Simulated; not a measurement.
PbI2 built on the CdCl2 prototype, relaxed with r2SCAN+rVV10, was run under altered settings. All numbers are computed, without spin polarisation but where a row says otherwise.

```yaml
crystal:
  lattice:
    - [2.28165, 1.31731, 7.08126]
    - [-2.28165, 1.31731, 7.08126]
    - [0.00000, -2.63463, 7.08126]
  atoms:
    - { symbol: Pb, position: [0.00000, 0.00000, 0.00000] }
    - { symbol: I, position: [0.24491, 0.24491, 0.24491] }
    - { symbol: I, position: [0.75509, 0.75509, 0.75509] }
```

The base run's other keys:
```yaml
kpoints:
  mp_grid: { grid: [4, 4, 4] }
hamiltonian:
  xc: hse06
scf:
  occupations: { method: fixed }
  n_extra_bands: 4
```

It takes 18 iterations with 2519 plane waves at 420 eV and 13 k points, and leaves a mean stress of +0.74 GPa. The gap over this mesh is 2.947 eV.

Outcomes, with energy and stress as changes against the base:
```csv
setting,outcome,ΔF (meV/atom),Δ mean stress (GPa),gap on the mesh (eV),iterations
"PBE hybrid, exx coeff 0.4, omega 0.5 1/Å",converged,–,0.0,2.740,17
scf.exx.ecutfock_ratio: 1,converged,+47,0.0,2.947,18
```
A dash marks a value that wasn't obtained or can't be compared. Stress is positive in compression.

- PBE hybrid, exx coeff 0.4, omega 0.5 1/Å. That is 40 % exact exchange, screened with ω = 0.5 1/Å, against HSE06's 25 % screened at 0.208 1/Å. The mean stress moves by 0.0 GPa and the gap on the mesh by -0.206 eV (to 2.740). Totals of different functionals aren't comparable.
- scf.exx.ecutfock_ratio: 1. The free energy moves by +47 meV an atom, the mean stress by 0.0 GPa and the gap on the mesh by 0.000 eV (to 2.947). 

Spin-orbit coupling is left out; in compounds of Pb, Bi, Tl or Hg it can lower a gap by up to about 1 eV, split its edges or invert the bands.

The stress of a hybrid is loosely converged in these runs.

Time and hardware: 3 timed runs behind this (inputs of 3 atoms) took 78 to 89 s of wall time each, on 4 threads (processor not recorded). For example: HSE06 single point, 89 s. Launch command: `dft run input.yaml --threads 4 --pin off --max-ram 3686MiB --backend cpu --events-out ev --progress --plain --runs-dir out`. The program was a development build.
